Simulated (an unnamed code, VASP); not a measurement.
**One calculation of C, two programs**

INCAR

```
SYSTEM = C
PREC = Accurate
ENCUT = 600
EDIFF = 1E-6
ISMEAR = -1
SIGMA = 0.1
LREAL = .False.
LASPH = .True.
NELM = 80
ALGO = Normal
ISIF = 3
LWAVE = .False.
LCHARG = .False.
GGA = PE
IBRION = 2
NSW = 60
EDIFFG = -0.005
```

File KPOINTS:

```
regular mesh
0
Gamma
  24 24 22
  0 0 0
```

Contents of POSCAR:

```
C
1.0
    2.0250204042      0.0000000000      0.0000000000
   -1.0125102021      1.7537191132      0.0000000000
    0.0000000000      0.0000000000      1.9035191800
C
1
Direct
    0.0000000000      0.0000000000      0.0000000000
```

Input for the unnamed code:

```yaml
crystal:
  lattice:
    - [2.0250204042, 0.0, 0.0]
    - [-1.0125102021, 1.7537191132, 0.0]
    - [0.0, 0.0, 1.90351918]
  atoms:
    - { symbol: C, position: [0.0, 0.0, 0.0] }
kpoints:
  mp_grid: { grid: [24, 24, 22] }
scf:
  occupations: { method: fermi_dirac, width: 0.1 }
hamiltonian:
  xc: pbe
  pseudopotentials: { kind: paw }
output:
  forces: true
  stress: true
  write_density: true
  write_potential: true
  elf: true
  volumetric_format: npy
relax:
  f_tol: 0.005
  max_steps: 40
  cell: {}
```

Alike in both runs: task relaxation of cell and atoms; functional PBE; k mesh 24 × 24 × 22; occupations fermi-dirac, width 0.1 eV; no spin polarisation.

|  | VASP | unnamed code |
| --- | --- | --- |
| version | VASP 6.6.1 | unnamed code |
| potentials or method | VASP PAW PBE potentials, release 64 (C) | PAW with the unnamed code's default frozen-core files, scalar-relativistic |
| plane-wave cutoff (eV) | 600 | 420 |
| valence electrons in the cell | 4 | 4 |

The unnamed code gave:

```
relaxed volume (Å³/atom)                                     : 5.66
relaxed cell length with the largest relative difference (Å) : 2.041
energy change over the relaxation (meV/atom)                 : -478
```

Problem. What did VASP give for the same quantities?

Solution. Relaxed volume (Å³/atom): 5.57; relaxed cell length with the largest relative difference (Å): 2.009; energy change over the relaxation (meV/atom): -480.

Caveats: the volume moved by over 15 % (VASP).

How long it took:

|  | unnamed code | VASP |
| --- | --- | --- |
| wall time | 22 s | not given |
| run on | 1 thread | 1 core |
| processor | Intel Xeon Platinum 8488C (Sapphire Rapids) | Intel Xeon 6975P-C (Granite Rapids) |
| launch command | `dft run input.yaml --threads 1 --pin off --max-ram 2048MiB --backend cpu --events-out ev --progress --plain --runs-dir out` | `mpirun -np 1 vasp_std > vasp.out` |

Each run was timed once on a shared host, so it is rough. The unnamed code's time covers its whole relaxation, of 12 steps. The unnamed code was a development build.
